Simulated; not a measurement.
# Is this InGa₂P₃ structure stable?

It was reached by relaxing an invented guess, and it needn't be the stable form of this composition.

The calculation used an electronic-structure code, DFT PBE, scalar-relativistic, plane waves, PAW. Cutoff 420 eV, Γ-centred 12×12×4 mesh (6-atom cell), Gaussian smearing of 0.02 eV, no spin polarisation.

```yaml
crystal:
  lattice:
    - [3.99752, 0.00000, 0.00000]
    - [-1.99876, 3.46195, 0.00000]
    - [0.00000, 0.00000, 9.83968]
  atoms:
    - { symbol: In, position: [0.33333, 0.66667, 0.66505] }
    - { symbol: Ga, position: [0.00000, 0.00000, 0.00650] }
    - { symbol: Ga, position: [0.66667, 0.33333, 0.32617] }
    - { symbol: P, position: [0.00000, 0.00000, 0.76516] }
    - { symbol: P, position: [0.33333, 0.66667, 0.40361] }
    - { symbol: P, position: [0.66667, 0.33333, 0.08350] }
```

Energies over the elements count from the elements' standard structures at the same level, with no fitted energy shifts. The references include black phosphorus.

Question: These tests were run: energy against the elements; random kick, then relaxation without symmetry; phonons on a 2×2×1 q mesh; elastic tensor. What do they show?

Answer:

| test | result |
| --- | --- |
| energy against the elements | −0.338 eV/atom |
| random kick, then relaxation without symmetry | returns |
| phonons on a 2×2×1 q mesh | no imaginary mode on the mesh |
| elastic tensor | least eigenvalue 29 GPa |

It fails none of these tests. Whether a mixture of other phases lies lower isn't tested here.

The reference form of P is held partly by dispersion forces, which this level lacks. The kick test ran on a coarse mesh. The run for the phonons used a 12×12×4 k mesh. The run for the elastic tensor used a 12×12×4 k mesh.

Wall times, where recorded: PBE single point (6 atoms), 1.1 s; PBE cell relaxation (6 atoms), 11 s; PBE phonon run, 7.5 min; PBE elastic-constant run (6 atoms), 8.1 min. They ran on 4 threads of Intel Xeon 6975P-C (Granite Rapids). Launch command: `dft run input.yaml --threads 4 --pin off --max-ram 8192MiB --backend cpu --events-out ev --progress --plain --runs-dir out`. Each time covers all that its run computed. The hosts were shared, and the program was a development build.
